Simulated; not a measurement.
**WP in the NiAs-type structure**

Method: PBEsol, scalar-relativistic; no spin polarisation; PAW, 420 eV, Γ-centred 10×10×6 mesh, 0.05 eV Gaussian smearing. The datasets are the program's generated set soft_2.

```
CELL_PARAMETERS angstrom
3.19821 0.00000 0.00000
-1.59910 2.76973 0.00000
0.00000 0.00000 6.42962
ATOMIC_POSITIONS crystal
W 0.00000 0.00000 0.00000
W 0.00000 0.00000 0.50000
P 0.33333 0.66667 0.25000
P 0.66667 0.33333 0.75000
```

The start was a prototype's sites filled with these elements. The Crystallography Open Database lists the compound in space group Pnma, so this is a trial structure.

Cell and atoms are those of this level's equilibrium.

The cell has space group P6_3/mmc (read at 0.01 Å). In it the stress is -0.01, -0.01, 0.01, 0.00, 0.00, 0.00 GPa and the largest force component 0.000 eV/Å. Each change below starts from this cell, without further relaxation. Stress is in GPa, positive in compression, in the order xx, yy, zz, yz, xz, xy; energies are counted from the cell above and are free energies with the smearing's entropy, which match forces and stress in a metal.

Problem. What happens when atom 1 (W) is moved by 0.20 Å along y?

Solution. The energy changes by 211.5 meV per cell, and the force on it along the shift is -2.058 eV/Å (−F/u = 10.29 eV/Å²). Stress: 0.16, 2.45, 3.64, 1.59, 0.00, 0.00.
| atom | Fx (eV/Å) | Fy | Fz |
| --- | --- | --- | --- |
| W1 | 0.000 | -2.058 | -0.137 |
| W2 | 0.000 | 0.066 | 0.001 |
| P3 | 0.000 | 1.202 | 0.425 |
| P4 | 0.000 | 0.790 | -0.290 |
In a harmonic crystal the energy would rise by −½F·u = ½ × 10.29 × 0.20² eV = 205.8 meV, which matches.

Problem. A single strain component, atoms carried along, gave the stress 0.09, 0.11, 0.30, 0.00, 0.00, -4.32. Which component, and about how large?

Solution. An engineering strain of 3 % in xy; the energy changes by 22.1 meV per cell.

Spin–orbit coupling, which matters for such heavy elements, is left out.

Time and hardware: 3 timed runs behind this (PBEsol single point; inputs of 4 atoms) took 6.2 to 13 s of wall time each, on 4 threads (processor not recorded). Launch command: `dft run input.yaml --threads 4 --pin off --max-ram 4096MiB --backend cpu --events-out ev --progress --plain --runs-dir out`. The program was a development build.
